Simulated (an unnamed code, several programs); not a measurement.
LaAs (CsCl type), relaxed with PBE in the unnamed code (plane waves, PAW): space group Pm-3m (No. 221), cubic; a = 3.744 Å in the conventional setting, 26.24 Å³ an atom. Around La lie 8 As at 3.24 Å; around As lie 8 La at 3.24 Å. The cell was then scaled with its shape and fractional coordinates held. These are computed values for a spin-unpolarised cell that may be hypothetical; none is a measurement.

```csv
V (Å³/atom),E (meV/atom)
24.667,21.67
25.455,5.11
26.242,0.00
27.817,17.81
```

Q: Pass a cubic E = c₀ + c₁u + c₂u² + c₃u³, with u = V − 26.045 Å³, through these points.

A: c₀ = 0.29, c₁ = -3.097, c₂ = 8.274, c₃ = -0.5346 (meV and Å³).

Q: Where is the minimum, and what bulk modulus follows?

A: dE/du = 0 at u = +0.191, so V₀ = 26.24 Å³. B = V₀ d²E/dV² = 26.24 × (2c₂ + 6c₃u) = 26.24 × 15.936 = 418 meV/Å³, and 1 meV/Å³ is 0.16022 GPa: 67 GPa. A third-order Birch-Murnaghan fit to all five points gives 26.24 Å³ and 66 GPa.

Q: Predict the energy and the pressure at the withheld volume, 27.029 Å³.

A: With u = +0.984: E ≈ 4.74 meV and P = −dE/dV ≈ -1.86 GPa. The run gives 4.71 meV and, from its stress, -1.86 GPa.

Timing: 5 of the runs behind this (PBE single point; inputs of 2 atoms) needed 0.72 to 0.76 s of wall time each (median 0.74 s), on 2 threads of Arm Neoverse V2. The hosts were shared, so the times are rough. The unnamed code was a development build.
